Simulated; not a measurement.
# Structure search for Be₂CdO₃

Computed with an electronic-structure code, DFT PBE, scalar-relativistic, plane waves, PAW. Settings: cutoff 420 eV, Γ-centred meshes spaced at most about 0.3 Å⁻¹, and about 0.25 Å⁻¹ or finer for metals (2π included), Gaussian smearing. No spin polarisation.

Formation energies are uncorrected and refer to the elements' standard structures at the same level (O₂ as a molecule).

Temperature and zero-point effects are left out. The comparison covers the computed candidates alone. Weakly bound directions are ill-defined at this level, which has no dispersion term (P4/mmm at 13.8 Å³/atom, P6/mmm), and this can change margins and order among such cells. The zero gap of P4/mmm at 13.8 Å³/atom, P6/mmm may come from the functional, which often closes small gaps.

Invented guesses were relaxed alike, and ends that match in structure were merged. ΔE counts from the first row. Coordination counts O atoms around Be and Cd (those within 1.25 times the shortest such distance or 1.15 times the sum of covalent radii; a plus sign parts nearer from farther groups; the shortest distance is added where it is long for a bond). The ends were matched against large subsets of the Crystallography Open Database and the Materials Project, so a missing match doesn't prove that a structure is unreported.

| # | reached from | type and space group | atoms | Å³/atom | coordination | ΔE (meV/atom) | gap on mesh (eV) | in databases |
| --- | --- | --- | --- | --- | --- | --- | --- | --- |
| 1 | ErB2Ir3 type (C2/m), changed on relaxing | Cmmm (No. 65) | 6 | 9.6 | Be 2+2, Cd 4 | 0 | 0.00 | no match |
| 2 | Li3MnAs2 type (P-4m2), changed on relaxing | P4/mmm (No. 123) | 6 | 13.8 | Be 4, Cd 4 | 89 | 0.00 | no match |
| 3 | CsAu3S2 type (P-3m1), changed on relaxing | P6/mmm (No. 191) | 6 | 12.1 | Be 3, Cd 12 from 3.0 Å | 134 | 0.00 | no match |
| 4 | Zr2V3Fe type (R-3m) | R-3m (No. 166) | 6 | 15.1 | Be 3, Cd 6 | 167 | 0.00 | no match |
| 5 | MgSc3Ru2 type (P4/mmm) | P4/mmm (No. 123) | 6 | 8.8 | Be 8 from 2.1 Å, Cd 8 | 1100 | 0.00 | no match |

The lowest: Space group Cmmm (No. 65), orthorhombic, a = 5.329 Å, b = 7.741 Å, c = 2.799 Å. Around Be lie 2 O at 1.57 Å, 2 O at 1.79 Å, 1 Be at 2.22 Å, 3 Cd at 2.76–2.89 Å and 2 Be at 2.80 Å; Cd has 4 O at 2.35 Å, 6 Be at 2.76–2.89 Å, 2 Cd at 2.80 Å and 4 O at 3.01 Å; around O on a site of symmetry 2/m lie 2 Be at 1.57 Å and 2 Cd at 2.35 Å; around O on a site of symmetry mmm lie 4 Be at 1.79 Å, 10 O at 2.73–2.80 Å and 4 Cd at 3.01 Å. Its energy over the elements is −1.73 eV/atom. A negative formation energy is needed for stability but isn't enough: competing phases decide. An observed structure of this formula, if there is one, may be missing.

```yaml
crystal:
  lattice:
    - [2.66446, -3.87043, 0.00000]
    - [2.66446, 3.87043, 0.00000]
    - [0.00000, 0.00000, 2.79941]
  atoms:
    - { symbol: Be, position: [0.64328, 0.35672, 0.00000] }
    - { symbol: Be, position: [0.35672, 0.64328, 0.00000] }
    - { symbol: Cd, position: [0.00000, 0.00000, 0.00000] }
    - { symbol: O, position: [0.00000, 0.50000, 0.00000] }
    - { symbol: O, position: [0.50000, 0.00000, 0.00000] }
    - { symbol: O, position: [0.50000, 0.50000, 0.50000] }
```

The second: Space group P4/mmm (No. 123), tetragonal, a = 3.296 Å, c = 7.595 Å. Around Be lie 4 O at 1.65 Å; Cd is surrounded by 4 O at 2.33 Å; O on its first site is surrounded by 4 Be at 1.65 Å; O on its second site has 4 Be at 1.65 Å; 1 more site not described. Counting O atoms around Be and Cd, the first has Be 2+2, Cd 4 and the second has Be 4, Cd 4. Cells relaxed within their symmetry can be saddle points. Some types were kept out of the candidates beforehand, so the set may lack a known form.
